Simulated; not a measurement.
# Trial structures of Ge: starts and ends

Method: DFT PBE, scalar-relativistic, plane waves, PAW. All cells share a 420 eV cutoff and Γ-centred k meshes spaced at most about 0.3 Å⁻¹ (about 0.25 or finer for metals, 2π included). No spin polarisation in the final relaxations.

Each guess was relaxed in cell and atoms at zero pressure, within the symmetry of its start. Temperature and zero-point effects are left out. Coordination counts all near atoms (those within 1.25 times the shortest such distance or 1.15 times the sum of covalent radii; a plus sign parts nearer from farther groups; a slash parts the counts of unlike sites).

```csv
guess,made from,start group,V start (Å³/atom),end group,V end (Å³/atom),coordination at the end,gap on mesh (eV),E over the lowest end (meV/atom)
1,"3-, 4-connected net of one element",P3_212,22.4,P3_212,20.0,Ge 6/8,0,74
2,4-connected net of one element,Pcca,17.3,Cmce,21.7,Ge 5,0,0
3,"4-, 6-connected net of one element",Pna2_1,16.1,Cmcm,22.8,Ge 5,0,51
4,3-connected net of one element,P4_322,37.8,P4_322,44.4,Ge 3,0,431
5,4-connected net of one element,Fd-3m,63.7,?,?,?,?,?
```

Guess 5 as it starts:

Space group Fd-3m:1 (No. 227). a = 12.677 Å, b = 12.677 Å, c = 12.677 Å, α = 90.00°, β = 90.00°, γ = 90.00°
| atom | site | symmetry | x | y | z |
| --- | --- | --- | --- | --- | --- |
| Ge | 32e | .3m | 0.0646 | 0.9354 | 0.4354 |

**Question.** Predict the end of this guess and its energy over the lowest end.

**Answer.** It ends in space group Fd-3m (No. 227), with a = 12.904 Å, 67.1 Å³/atom and no gap. It lies 0.73 eV/atom over the lowest end, above guess 4 and so the highest of the set. Counting all near atoms, this end has Ge 1+3 and the lowest (guess 2) has Ge 5.

```cif
data_structure
_symmetry_space_group_name_H-M 'Fd-3m:1'
_symmetry_Int_Tables_number 227
_cell_length_a 12.9037
_cell_length_b 12.9037
_cell_length_c 12.9037
_cell_angle_alpha 90.000
_cell_angle_beta 90.000
_cell_angle_gamma 90.000
_cell_volume 2148.56
loop_
_atom_site_label
_atom_site_type_symbol
_atom_site_symmetry_multiplicity
_atom_site_Wyckoff_symbol
_atom_site_fract_x
_atom_site_fract_y
_atom_site_fract_z
_atom_site_occupancy
Ge1 Ge 32 e 0.07159 0.92841 0.42841 1
```

With atoms moved at random, Cmce came back. Other cells relaxed within their symmetry can be saddle points. The part of the Crystallography Open Database at hand lists Ge in space groups No. 64, 96, 227; sharing a group (Cmce and Fd-3m) doesn't make a cell the listed structure. Some candidate types were left out of the draw beforehand, so a known form may be missing.

Time and hardware: 5 of the runs behind this (PBE cell relaxation; inputs of 4 to 9 atoms) needed 68 s to 16 min of wall time each (median 3.7 min), on one thread of various AMD EPYC, Arm Neoverse and Intel Xeon processors. Launch command: `dft run input.yaml --threads 1 --pin off --max-ram 2560MiB --backend cpu --events-out ev --progress --plain --runs-dir out`. The hosts were shared with other jobs. The program was a development build.
